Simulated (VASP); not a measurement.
# TiSe (Pm-3m) in VASP: a series of runs

One crystal, TiSe, is run at these levels: PBE+U, PBEsol+U; tasks: single point.

Everything below comes from runs of VASP 6.6.1. Logs are shortened: lines on timing, memory, paths and dates and some standing lists are left out, and cuts for length are marked.

**1. Starting point**

It takes space group Pm-3m (No. 221, cubic). The conventional cell has a = 3.403 Å, b = 3.403 Å, c = 3.403 Å, α = 90.00°, β = 90.00°, γ = 90.00°. Ti (site symmetry m-3m) is surrounded by 8 Se at 2.95 Å. Around Se (site symmetry m-3m) lie 8 Ti at 2.95 Å.

The cell comes from a database or a generator and needn't be the stable form of this composition.

**2. Single point, PBE+U, collinear spin, random start**

Input file INCAR:

```
SYSTEM = TiSe
  PREC = Accurate
  ENCUT = 520
  EDIFF = 1E-7
  ISMEAR = 0
  SIGMA = 0.05
  LREAL = .False.
  LASPH = .True.
  NELM = 80
  ALGO = Fast
  ISIF = 2
  LWAVE = .False.
  LCHARG = .False.
  ISPIN = 2
  MAGMOM = 0.13 0
  LORBIT = 11
  LMAXMIX = 4
  LDAU = .True.
  LDAUTYPE = 2
  LDAUL = 2 -1
  LDAUU = 3 0
  LDAUJ = 0 0
  LDAUPRINT = 1
  GGA = PE
```

Input file KPOINTS:

```
Automatic mesh
0
Gamma
  6 6 6
  0 0 0
```

Input file POSCAR:

```
TiSe
1.0
    3.4034008100      0.0000000000      0.0000000000
    0.0000000000      3.4034008100      0.0000000000
    0.0000000000      0.0000000000      3.4034008100
Ti Se
1 1
Direct
    0.0000000000      0.0000000000      0.0000000000
    0.5000000000      0.5000000000      0.5000000000
```

Potentials or basis: VASP PAW PBE potentials, release 64 (Ti_sv, Se).

Run with:

```sh
$ cat potpaw_PBE.64/Ti_sv/POTCAR potpaw_PBE.64/Se/POTCAR > POTCAR
$ mpirun -np 1 vasp_std > vasp.out
```

OUTCAR:

```text
SYSTEM = TiSe
   PREC = Accurate
   ENCUT = 520
   EDIFF = 1E-7
   ISMEAR = 0
   LREAL = .False.
   LASPH = .True.
   NELM = 80
   ISIF = 2
   ISPIN = 2
   LORBIT = 11
   GGA = PE

 ion  position               nearest neighbor table
   1  0.000  0.000  0.000-
   2  0.500  0.500  0.500-

  LATTYP: Found a simple cubic cell.
 ALAT       =     3.4034008100

  Lattice vectors:

 A1 = (   3.4034008100,   0.0000000000,   0.0000000000)
 A2 = (   0.0000000000,   3.4034008100,   0.0000000000)
 A3 = (   0.0000000000,   0.0000000000,   3.4034008100)

Analysis of symmetry for initial positions (statically):
=====================================================================
 Subroutine PRICEL returns:
 Original cell was already a primitive cell.

 Routine SETGRP: Setting up the symmetry group for a
 simple cubic supercell.

 Subroutine GETGRP returns: Found 48 space group operations
 (whereof 48 operations were pure point group operations)
 out of a pool of 48 trial point group operations.

The static configuration has the point symmetry O_h .

Analysis of symmetry for dynamics (positions and initial velocities):
=====================================================================
 Subroutine PRICEL returns:
 Original cell was already a primitive cell.

 Routine SETGRP: Setting up the symmetry group for a
 simple cubic supercell.

 Subroutine GETGRP returns: Found 48 space group operations
 (whereof 48 operations were pure point group operations)
 out of a pool of 48 trial point group operations.

The dynamic configuration has the point symmetry O_h .

Analysis of structural, dynamic, and magnetic symmetry:
=====================================================================
 Subroutine PRICEL returns:
 Original cell was already a primitive cell.

 Routine SETGRP: Setting up the symmetry group for a
 simple cubic supercell.

 Subroutine GETGRP returns: Found 48 space group operations
 (whereof 48 operations were pure point group operations)
 out of a pool of 48 trial point group operations.

The overall configuration has the point symmetry O_h .

 Subroutine INISYM returns: Found 48 space group operations
 (whereof 48 operations are pure point group operations),
 and found     1 'primitive' translations

----------------------------------------------------------------------------------------

                                     Primitive cell

  volume of cell :      39.4221

  direct lattice vectors                    reciprocal lattice vectors
     3.403400810  0.000000000  0.000000000     0.293823753  0.000000000  0.000000000
     0.000000000  3.403400810  0.000000000     0.000000000  0.293823753  0.000000000
     0.000000000  0.000000000  3.403400810     0.000000000  0.000000000  0.293823753

  length of vectors
     3.403400810  3.403400810  3.403400810     0.293823753  0.293823753  0.293823753

  position of ions in fractional coordinates (direct lattice)
     0.000000000  0.000000000  0.000000000
     0.500000000  0.500000000  0.500000000

  ion indices of the primitive-cell ions
   primitive index   ion index
                 1           1
                 2           2

----------------------------------------------------------------------------------------

 KPOINTS: Automatic mesh

Automatic generation of k-mesh.
 Grid dimensions read from file:
 generate k-points for:    6    6    6

 Generating k-lattice:

  Cartesian coordinates                     Fractional coordinates (reciprocal lattice)
     0.048970626  0.000000000  0.000000000     0.166666667  0.000000000  0.000000000
     0.000000000  0.048970626  0.000000000     0.000000000  0.166666667  0.000000000
     0.000000000  0.000000000  0.048970626     0.000000000  0.000000000  0.166666667

  Length of vectors
     0.048970626  0.048970626  0.048970626

  Shift w.r.t. Gamma in fractional coordinates (k-lattice)
[... 90 lines left out ...]

atom =   1  type =  1  l = 2

 onsite density matrix

spin component  1

  0.0811 -0.0000  0.0000  0.0000 -0.0000
 -0.0000  0.0811 -0.0000 -0.0000 -0.0000
  0.0000 -0.0000  0.3485 -0.0000  0.0000
  0.0000 -0.0000 -0.0000  0.0811 -0.0000
 -0.0000 -0.0000  0.0000 -0.0000  0.3485

spin component  2

  0.0811 -0.0000  0.0000  0.0000 -0.0000
 -0.0000  0.0811 -0.0000 -0.0000 -0.0000
  0.0000 -0.0000  0.3070 -0.0000  0.0000
  0.0000 -0.0000 -0.0000  0.0811 -0.0000
 -0.0000 -0.0000  0.0000 -0.0000  0.3070

 occupancies and eigenvectors

  o =  0.0811  v =  0.0000  0.0000  0.0000  0.0000  0.0000  0.9998  0.0129 -0.0000 -0.0134  0.0000      0.0000  0.0000  0.0000  0.0000  0.0000  0.0000  0.0000  0.0000  0.0000  0.0000
  o =  0.0811  v =  0.0000  0.0000  0.0000  0.0000  0.0000  0.0129  0.0400  0.0000  0.9991 -0.0000      0.0000  0.0000  0.0000  0.0000  0.0000  0.0000  0.0000  0.0000  0.0000  0.0000
  o =  0.0811  v =  0.0000  0.0000  0.0000  0.0000  0.0000  0.0134 -0.9991  0.0000  0.0398 -0.0000      0.0000  0.0000  0.0000  0.0000  0.0000  0.0000  0.0000  0.0000  0.0000  0.0000
  o =  0.0811  v =  0.9999  0.0090 -0.0000 -0.0083  0.0000  0.0000  0.0000  0.0000  0.0000  0.0000      0.0000  0.0000  0.0000  0.0000  0.0000  0.0000  0.0000  0.0000  0.0000  0.0000
  o =  0.0811  v =  0.0078  0.0504 -0.0000  0.9987  0.0000  0.0000  0.0000  0.0000  0.0000  0.0000      0.0000  0.0000  0.0000  0.0000  0.0000  0.0000  0.0000  0.0000  0.0000  0.0000
  o =  0.0811  v =  0.0094 -0.9987 -0.0000  0.0504 -0.0000  0.0000  0.0000  0.0000  0.0000  0.0000      0.0000  0.0000  0.0000  0.0000  0.0000  0.0000  0.0000  0.0000  0.0000  0.0000
  o =  0.3070  v =  0.0000  0.0000  0.0000  0.0000  0.0000  0.0000  0.0000  0.9999 -0.0000 -0.0130      0.0000  0.0000  0.0000  0.0000  0.0000  0.0000  0.0000  0.0000  0.0000  0.0000
  o =  0.3070  v =  0.0000  0.0000  0.0000  0.0000  0.0000 -0.0000 -0.0000  0.0130  0.0000  0.9999      0.0000  0.0000  0.0000  0.0000  0.0000  0.0000  0.0000  0.0000  0.0000  0.0000
  o =  0.3485  v =  0.0000 -0.0000  0.9999  0.0000 -0.0111  0.0000  0.0000  0.0000  0.0000  0.0000      0.0000  0.0000  0.0000  0.0000  0.0000  0.0000  0.0000  0.0000  0.0000  0.0000
  o =  0.3485  v = -0.0000 -0.0000  0.0111 -0.0000  0.9999  0.0000  0.0000  0.0000  0.0000  0.0000      0.0000  0.0000  0.0000  0.0000  0.0000  0.0000  0.0000  0.0000  0.0000  0.0000

 number of electron      18.0000010 magnetization       0.1104439

 Free energy of the ion-electron system (eV)
  ---------------------------------------------------
  ext. energy  EPLUGINS =         0.00000000
  ---------------------------------------------------
  free energy    TOTEN  =       -10.61985638 eV

  energy without entropy =      -10.61882739  energy(sigma->0) =      -10.61934189

 E-fermi :   7.4141     XC(G=0): -10.7647

 val. band max:        7.4131977476   @ k =   0.5000   0.3333   0.3333
 cond. band min:       7.4958864829   @ k =   0.3333   0.3333   0.3333
 fundamental gap:      0.0826887354
 Fermi energy:         7.4140652188

 spin component 1

 k-point     1 :       0.0000    0.0000    0.0000
  band No.  band energies     occupation
      1     -51.1693      1.00000
      2     -27.3540      1.00000
      3     -27.3540      1.00000
      4     -27.3540      1.00000
      5      -7.4752      1.00000
      6       5.6159      1.00000
      7       5.6159      1.00000
      8       5.6159      1.00000
      9       5.7501      1.00000
     10       5.7501      1.00000
     11       8.4796      0.00000
     12       8.8283      0.00000
[... 290 lines left out ...]
 k-point    20 :       0.5000    0.5000    0.5000
  band No.  band energies     occupation
      1     -51.1534      1.00000
      2     -27.4095      1.00000
      3     -27.4095      1.00000
      4     -27.4095      1.00000
      5      -4.9438      1.00000
      6       2.1557      1.00000
      7       2.1557      1.00000
      8       2.1557      1.00000
      9       8.6829      0.00000
     10       8.6829      0.00000
     11       9.3486      0.00000
     12       9.3486      0.00000
     13       9.3486      0.00000
 Fermi energy:         7.4140652188

 spin component 2

 k-point     1 :       0.0000    0.0000    0.0000
  band No.  band energies     occupation
      1     -51.0869      1.00000
      2     -27.2724      1.00000
      3     -27.2723      1.00000
      4     -27.2723      1.00000
      5      -7.4678      1.00000
      6       5.6231      1.00000
      7       5.6231      1.00000
      8       5.6231      1.00000
      9       5.9325      1.00000
     10       5.9325      1.00000
     11       8.5270      0.00000
     12       8.8688      0.00000
[... 291 lines left out ...]
  band No.  band energies     occupation
      1     -51.0711      1.00000
      2     -27.3277      1.00000
      3     -27.3277      1.00000
      4     -27.3277      1.00000
      5      -4.9396      1.00000
      6       2.1657      1.00000
      7       2.1657      1.00000
      8       2.1657      1.00000
      9       8.9362      0.00000
     10       8.9362      0.00000
     11       9.3891      0.00000
     12       9.3891      0.00000
     13       9.3891      0.00000

------------------------ aborting loop because EDIFF is reached ----------------------------------------

  FORCE on cell =-STRESS in cart. coord.  units (eV):
  Direction    XX          YY          ZZ          XY          YZ          ZX
  --------------------------------------------------------------------------------------
  -------------------------------------------------------------------------------------
  Total       -2.7698324     -2.7698324     -2.7698324      0.0000000      0.0000000     -0.0000000
  in kB     -112.5705467   -112.5705467   -112.5705467      0.0000000      0.0000000     -0.0000000
  external PRESSURE =    -112.5705467 kB  Pullay stress =       0.0000000 kB

 VOLUME and BASIS-vectors are now :
 -----------------------------------------------------------------------------
  energy-cutoff  :      520.00
  volume of cell :       39.42
      direct lattice vectors                 reciprocal lattice vectors
     3.403400810  0.000000000  0.000000000     0.293823753  0.000000000  0.000000000
     0.000000000  3.403400810  0.000000000     0.000000000  0.293823753  0.000000000
     0.000000000  0.000000000  3.403400810     0.000000000  0.000000000  0.293823753

 POSITION                                       TOTAL-FORCE (eV/Angst)
 -----------------------------------------------------------------------------------
      0.00000      0.00000      0.00000         0.000000      0.000000      0.000000
      1.70170      1.70170      1.70170         0.000000      0.000000      0.000000
 -----------------------------------------------------------------------------------
    total drift:                                0.000000      0.000000     -0.000000

  FREE ENERGIE OF THE ION-ELECTRON SYSTEM (eV)
  ---------------------------------------------------
  free  energy   TOTEN  =       -10.6198563803 eV

  energy  without entropy=      -10.6188273930  energy(sigma->0) =      -10.61934189

 total charge

# of ion       s       p       d       tot
------------------------------------------
    1        2.129   6.044   1.781   9.954
    2        1.453   2.346   0.040   3.839
--------------------------------------------------
tot          3.581   8.391   1.822  13.793

 magnetization (x)

# of ion       s       p       d       tot
------------------------------------------
    1        0.000   0.002   0.083   0.085
    2       -0.000   0.003   0.001   0.004
--------------------------------------------------
tot          0.000   0.006   0.083   0.089
```

It took 72 s on 1 thread of AMD EPYC 9R45 (Zen 5), shared host; peak memory 0.15 GiB.

Results:

```
Free energy                                           : -10.6199 eV
Pressure                                              : -11.3 GPa
Band gap on the k mesh                                : none (metal or under the smearing width)
Net moment                                            : 0.11 μB per cell
Site moments                                          : Ti +0.09; Se +0.00 μB
Valence electrons inside the program's atomic spheres : Ti 9.95; Se 3.84
```

Eigenvalues of the final occupation matrices:
| site | spin | trace | eigenvalues |
| --- | --- | --- | --- |
| site 1 d | 1 | 0.94 | 0.08 0.08 0.08 0.35 0.35 |
| site 1 d | 2 | 0.86 | 0.08 0.08 0.08 0.31 0.31 |

The state reached can hang on the start; a lower one may exist.

**3. Single point, PBEsol+U, collinear spin, ferromagnetic start**

Input file INCAR:

```
SYSTEM = TiSe
  PREC = Accurate
  ENCUT = 520
  EDIFF = 1E-6
  ISMEAR = 0
  SIGMA = 0.05
  LREAL = .FALSE.
  LASPH = .TRUE.
  NELM = 100
  ALGO = Normal
  ISIF = 2
  LWAVE = .FALSE.
  LCHARG = .FALSE.
  ISPIN = 2
  MAGMOM = 1 0
  LORBIT = 11
  LMAXMIX = 4
  LDAU = .TRUE.
  LDAUTYPE = 2
  LDAUL = 2 -1
  LDAUU = 4 0
  LDAUJ = 0 0
  LDAUPRINT = 1
  GGA = PS
```

Input file KPOINTS:

```
regular mesh
0
G
  6 6 6
  0 0 0
```

POSCAR is that of step 2.

Potentials or basis: VASP PAW PBE potentials, release 64 (Ti_sv, Se).

Run with:

```sh
$ cat potpaw_PBE.64/Ti_sv/POTCAR potpaw_PBE.64/Se/POTCAR > POTCAR
$ mpirun -np 1 vasp_std > vasp.out
```

OUTCAR:

```text
SYSTEM = TiSe
   PREC = Accurate
   ENCUT = 520
   EDIFF = 1E-6
   ISMEAR = 0
   LREAL = .FALSE.
   LASPH = .TRUE.
   NELM = 100
   ISIF = 2
   ISPIN = 2
   LORBIT = 11
   GGA = PS

 ion  position               nearest neighbor table
   1  0.000  0.000  0.000-
   2  0.500  0.500  0.500-

  LATTYP: Found a simple cubic cell.
 ALAT       =     3.4034008100

  Lattice vectors:

 A1 = (   3.4034008100,   0.0000000000,   0.0000000000)
 A2 = (   0.0000000000,   3.4034008100,   0.0000000000)
 A3 = (   0.0000000000,   0.0000000000,   3.4034008100)

Analysis of symmetry for initial positions (statically):
=====================================================================
 Subroutine PRICEL returns:
 Original cell was already a primitive cell.

 Routine SETGRP: Setting up the symmetry group for a
 simple cubic supercell.

 Subroutine GETGRP returns: Found 48 space group operations
 (whereof 48 operations were pure point group operations)
 out of a pool of 48 trial point group operations.

[... 897 lines left out ...]
     11       9.2091      0.00000
     12       9.2091      0.00000
     13       9.2091      0.00000
     14      10.6334      0.00000

------------------------ aborting loop because EDIFF is reached ----------------------------------------

  FORCE on cell =-STRESS in cart. coord.  units (eV):
  Direction    XX          YY          ZZ          XY          YZ          ZX
  --------------------------------------------------------------------------------------
  -------------------------------------------------------------------------------------
  Total       -3.5049705     -3.5049705     -3.5049705      0.0000000      0.0000000     -0.0000000
  in kB     -142.4477697   -142.4477697   -142.4477697      0.0000000      0.0000000     -0.0000000
  external PRESSURE =    -142.4477697 kB  Pullay stress =       0.0000000 kB

 VOLUME and BASIS-vectors are now :
 -----------------------------------------------------------------------------
  energy-cutoff  :      520.00
  volume of cell :       39.42
      direct lattice vectors                 reciprocal lattice vectors
     3.403400810  0.000000000  0.000000000     0.293823753  0.000000000  0.000000000
     0.000000000  3.403400810  0.000000000     0.000000000  0.293823753  0.000000000
     0.000000000  0.000000000  3.403400810     0.000000000  0.000000000  0.293823753

 POSITION                                       TOTAL-FORCE (eV/Angst)
 -----------------------------------------------------------------------------------
      0.00000      0.00000      0.00000         0.000000      0.000000      0.000000
      1.70170      1.70170      1.70170         0.000000      0.000000      0.000000
 -----------------------------------------------------------------------------------
    total drift:                               -0.000000      0.000000     -0.000000

  FREE ENERGIE OF THE ION-ELECTRON SYSTEM (eV)
  ---------------------------------------------------
  free  energy   TOTEN  =       -10.8228979837 eV

  energy  without entropy=      -10.8218393014  energy(sigma->0) =      -10.82236864

 total charge

# of ion       s       p       d       tot
------------------------------------------
    1        2.134   6.048   1.746   9.928
    2        1.453   2.339   0.041   3.833
--------------------------------------------------
tot          3.587   8.387   1.786  13.760

 magnetization (x)

# of ion       s       p       d       tot
------------------------------------------
    1        0.000   0.002   0.084   0.087
    2       -0.000   0.002   0.001   0.003
--------------------------------------------------
tot         -0.000   0.005   0.085   0.090
```

It took 16 s on 1 thread of Intel Xeon Platinum 8488C (Sapphire Rapids), shared host; peak memory 0.18 GiB.

What came out:

```yaml
Free_energy: -10.8229 eV
Pressure: -14.2 GPa
Band_gap_on_the_k_mesh: none (metal or under the smearing width)
Net_moment: 0.11 μB per cell
Site_moments: Ti +0.09; Se +0.00 μB
Valence_electrons_inside_the_program's_atomic_spheres: Ti 9.93; Se 3.83
```

Eigenvalues of the final occupation matrices:
| site | spin | trace | eigenvalues |
| --- | --- | --- | --- |
| site 1 d | 1 | 0.92 | 0.08 0.08 0.08 0.35 0.35 |
| site 1 d | 2 | 0.84 | 0.08 0.08 0.08 0.30 0.30 |

Caveat: the PAW data sets were made with another functional, which shifts forces and pressure a little. The state reached can hang on the start; a lower one may exist.

**4. Single point, PBEsol+U, collinear spin, ferrimagnetic start**

Input file INCAR:

```
SYSTEM = TiSe
ALGO = Normal
EDIFF = 1E-6
ENCUT = 520
GGA = PS
ISIF = 2
ISMEAR = 0
ISPIN = 2
LASPH = .TRUE.
LCHARG = .FALSE.
LDAU = .TRUE.
LDAUJ = 0 0
LDAUL = 2 -1
LDAUPRINT = 1
LDAUTYPE = 2
LDAUU = 4 0
LMAXMIX = 4
LORBIT = 11
LREAL = .FALSE.
LWAVE = .FALSE.
MAGMOM = 1 -0.5 0 0
NBANDS = 30
NELM = 80
PREC = Accurate
SIGMA = 0.05
```

Input file KPOINTS:

```
k-points
0
G
  5 5 5
  0 0 0
```

Input file POSCAR:

```
TiSe
1.0
    0.0000000000      3.4034008100      3.4034008100
    3.4034008100      0.0000000000      3.4034008100
    3.4034008100      3.4034008100      0.0000000000
Ti Se
2 2
Direct
    0.0000000000      0.0000000000      0.0000000000
    0.5000000000      0.5000000000      0.5000000000
    0.2500000000      0.2500000000      0.2500000000
    0.7500000000      0.7500000000      0.7500000000
```

Run with:

```sh
$ cat potpaw_PBE.64/Ti_sv/POTCAR potpaw_PBE.64/Se/POTCAR > POTCAR
$ mpirun -np 1 vasp_std > vasp.out
```

Wall time 43 s (1 thread of Intel Xeon Platinum 8488C (Sapphire Rapids), shared host); peak memory 0.24 GiB.

It converged, with:

* Free energy: -23.1532 eV
* Pressure: -6.2 GPa
* Band gap on the k mesh: 1.57 eV
* Net moment: 0.00 μB per cell
* Site moments: Ti +1.53, -1.53; Se -0.00 μB
* Valence electrons inside the program's atomic spheres: Ti 10.04; Se 3.88

Levels at points of the mesh, in eV from the valence-band top:
Spin up:
| k point | band 15 | band 16 | band 17 | band 18 | band 19 | band 20 | band 21 | band 22 |
| --- | --- | --- | --- | --- | --- | --- | --- | --- |
| (0.00, 0.00, 0.00) | -1.31 | -0.89 | -0.89 | -0.89 | 1.97 | 2.82 | 2.82 | 2.82 |
Spin down:
```
           k point  band 16  band 17  band 18  band 19  band 20  band 21
(0.00, 0.00, 0.00)    -0.89    -0.89    -0.89     1.97     2.82     2.82
```

Eigenvalues of the final occupation matrices:
```
    site  spin  trace               eigenvalues
site 1 d     1   1.70  0.08 0.08 0.08 0.73 0.73
site 1 d     2   0.20  0.03 0.03 0.05 0.05 0.05
site 2 d     1   0.20  0.03 0.03 0.05 0.05 0.05
site 2 d     2   1.70  0.08 0.08 0.08 0.73 0.73
```

Caveat: the PAW data sets were made with another functional, which shifts forces and pressure a little; an odd mesh through Γ misses points on the zone boundary, where band edges often lie.

(Continued in part 2 of 2.)
